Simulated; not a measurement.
Pressure against volume in B3Pd

The cell was found from a structure generator's guess, not taken from experiment.

Computed with an electronic-structure code, DFT PBE, scalar-relativistic, plane waves, PAW. Cutoff 420 eV, Γ-centred 12×12×8 mesh (4-atom cell), Gaussian smearing of 0.10 eV, no spin polarisation.

```xyz
4
Lattice="2.8906 0.0000 0.0000 -1.4453 2.5034 0.0000 0.0000 0.0000 4.6852" Properties=species:S:1:pos:R:3 pbc="T T T"
B     0.0000    0.0000    2.3426
B     0.0000    1.6689    2.9649
B     1.4453    0.8345    1.7203
Pd    0.0000    0.0000    0.0000
```

The cell was set to several volumes, with shape and atoms relaxed at each where symmetry leaves them free. Pressure is positive in compression, and energies count from the lowest row. No row has a gap on its mesh.

| row | V (Å³/atom) | P (GPa) | ΔE (meV/atom) |
| --- | --- | --- | --- |
| 1 | 7.459 | 40.29 | 114.4 |
| 2 | 7.713 | 27.70 | 60.7 |
| 3 | 7.967 | ? | ? |
| 4 | 8.222 | 7.82 | 6.1 |
| 5 | 8.476 | 0.02 | 0.0 |
| 6 | 8.730 | -6.64 | 5.4 |
| 7 | 8.984 | -12.30 | 20.5 |
| 8 | 9.324 | -18.53 | 53.4 |

Problem. Find B = −V·ΔP/ΔV from rows 4 and 6 and from rows 1 and 2, and from the two its slope B′ and its value B0 at zero pressure.

Solution. Rows 4 and 6 give −(8.222 + 8.730)/2 × (-6.64 − (7.82))/(8.730 − 8.222) = 241.3 GPa at a mean pressure of 0.59 GPa. Rows 1 and 2 give −(7.459 + 7.713)/2 × (27.70 − (40.29))/(7.713 − 7.459) = 376.0 GPa at a mean pressure of 33.99 GPa. So B′ = (376.0 − 241.3)/(33.99 − (0.59)) = 4.03 and B0 = 241.3 − 4.03 × (0.59) = 238.9 GPa. A third-order Birch–Murnaghan fit to all the energies gives B0 = 239.2 GPa and B′ = 4.3.

Problem. Estimate the pressure and energy of row 3.

Solution. From row 5, V0 = 8.476 × (1 + (0.02)/238.9) = 8.477 Å³/atom. Murnaghan's form P = (B0/B′)·[(V0/V)^B′ − 1] gives (238.9/4.03) × [(8.477/7.967)^4.03 − 1] = 16.84 GPa; the computed pressure is 16.97 GPa, so the estimate is off by -0.13 GPa. The work of compression from row 4, with the mean of the two pressures, gives ΔE = 6.1 + (16.84 + 7.82)/2 × (8.222 − 7.967)/160.2 × 1000 = 25.7 meV/atom (1 eV/Å³ = 160.2 GPa); the computed value is 25.5 meV/atom.

All volumes keep the k mesh of the relaxed cell. A later test with randomly moved atoms came back to the same energy, though modes that don't fit the test's cell weren't probed.

Wall times with 4 atoms in the input, where recorded: PBE fixed-volume relaxation (7 runs), 17 to 20 s each; PBE cell relaxation (2 runs), 17 to 27 s each. They ran on one thread of Arm Neoverse V2. Launch command: `dft run input.yaml --threads 1 --pin off --max-ram 2560MiB --backend cpu --events-out ev --progress --plain --runs-dir out`. This isn't a like-for-like benchmark. The hosts were shared, and the program was a development build.
